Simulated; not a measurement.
**Structure optimisation: manganese, bcc**

The calculation used DFT, LDA (PW92), plane waves (420 eV) with PAW, scalar-relativistic. The PAW files were generated under PBE, with cores re-solved for the functional.

k-point mesh 15×15×15, Fermi-Dirac smearing 0.05 eV, starting moments 3.00 μB. Cell and atoms relax.

Starting structure:

```yaml
crystal:
  lattice:
    - [-1.4321439648, 1.4321439648, 1.4321439648]
    - [1.4321439648, -1.4321439648, 1.4321439648]
    - [1.4321439648, 1.4321439648, -1.4321439648]
  atoms:
    - { symbol: Mn, position: [0.0, 0.0, 0.0], spin: 3.0 }
hamiltonian:
  xc: lda
  pseudopotentials:
    kind: paw
    paw:
      Mn: "pseudopotentials/Mn.paw"
basis:
  ecutwfc: 420
  fft_grid_basis: typed
kpoints:
  mp_grid: { grid: [15, 15, 15], shift: [0, 0, 0] }
magnetization:
  spin_polarized: true
scf:
  occupations: { method: fermi_dirac, width: 0.05 }
relax:
  max_steps: 60
  f_tol: 0.01
  cell: {}
```

**Question.** What cell does the relaxation end in?

**Answer.** Im-3m (spin ignored) with a = 2.728 Å; 10.15 Å³ per atom against 11.75 at the start (-13.7 %).

**Question.** How much energy does the relaxation gain?

**Answer.** 184.9 meV per atom.

Path of the relaxation (the plane waves are chosen anew near the end, which can shift the energy a little):

```tsv
step	E − E(final) (meV/atom)	V (Å³/atom)	P (GPa)	max force (eV/Å)
0	184.85	11.750	-32.23	0.000
1	11.98	10.518	-10.16	0.000
2	0.68	10.034	3.47	0.000
3	-0.44	10.153	-0.24	0.000
4	-0.45	10.145	-0.01	0.000
5	0.00	10.145	-0.05	0.000
```

**Question.** Which magnetic state does it end in?

**Answer.** ferromagnetic, net 0.42 μB per atom; moments 0.41 μB.

Timing: the run behind this took 5.5 s of wall time on 2 threads (processor not recorded). The program was a development build.
